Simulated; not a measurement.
**Levels of theory for Sn3GeSe4 (ordering on rocksalt)**

All numbers come from an electronic-structure code. The cell comes from a prototype generator: it can be a known phase or a hypothetical one. No magnetic order is allowed.

The cell is Sn3GeSe4 as one 8-atom ordering (Pm-3m) on the rocksalt lattice; cell and atoms were relaxed with r2SCAN. It is cubic, Pm-3m (No. 221); a = 5.920 Å in the conventional setting, 25.94 Å³ an atom. Ge is surrounded by 6 Se at 2.96 Å; Se is surrounded by 6 Sn at 2.96 Å; Sn is surrounded by 6 Se at 2.96 Å; Se is surrounded by 4 Sn at 2.96 Å and 2 Ge at 2.96 Å.

```yaml
crystal:
  lattice:
    - [5.92029, 0.00000, 0.00000]
    - [0.00000, 5.92029, 0.00000]
    - [0.00000, 0.00000, 5.92029]
  atoms:
    - { symbol: Ge, position: [0.00000, 0.00000, 0.00000] }
    - { symbol: Se, position: [0.50000, 0.50000, 0.50000] }
    - { symbol: Sn, position: [0.50000, 0.50000, 0.00000] }
    - { symbol: Se, position: [0.00000, 0.00000, 0.50000] }
    - { symbol: Sn, position: [0.50000, 0.00000, 0.50000] }
    - { symbol: Se, position: [0.00000, 0.50000, 0.00000] }
    - { symbol: Sn, position: [0.00000, 0.50000, 0.50000] }
    - { symbol: Se, position: [0.50000, 0.00000, 0.00000] }
```

On this one geometry the levels give:

| level | k mesh | gap (eV) | kind | edges | least direct gap (eV) |
| --- | --- | --- | --- | --- | --- |
| PBE | 4×4×4 | none (overlap 0.17) | – | – | – |
| PBE+SOC | 4×4×4 | none (overlap 0.15) | – | – | – |
| r2SCAN | 4×4×4 | none (overlap 0.13) | – | – | – |
| HSE06 | 4×4×4 | none (overlap 0.08) | – | – | – |

All runs use a smearing of 0.02 eV.
Wave cutoffs: 420 eV, 500 eV (r2SCAN).
Points off the special ones are mesh points or PBE's searched band edges, reused at the other levels.

With HSE06 the bands overlap by 0.08 eV (counted from 1, band 60 peaks at R–M (0.20 of the way from R) and band 61 bottoms out at R): no gap. (A hybrid can keep a metallic filling that it started from; no other start was tried.) With PBE+SOC the bands overlap by 0.15 eV (counted from 1, band 120 peaks at R–M (0.20 of the way from R) and band 121 bottoms out at R): no gap.

No level opens a gap.

Only the levels marked +SOC include spin-orbit coupling.

The meshes of the hybrids are coarse, so their gaps aren't converged to the digits shown.

Cost: 6 timed runs behind this (inputs of 8 atoms) took 5.1 to 91 s of wall time each (median 15 s), on 2 threads of AMD EPYC 7R13 (Zen 3), plus one NVIDIA H100 GPU for 2 of the runs. Of these: r2SCAN single point, 9 s on 2 threads; PBE band structure, 9.4 s on 2 threads; PBE relaxation, 21 s on 2 threads; r2SCAN relaxation, 26 s on 2 threads; HSE06 single point, 91 s on one NVIDIA H100 GPU, with 2 threads. This isn't a like-for-like benchmark. The hosts were shared, and the program was a development build.
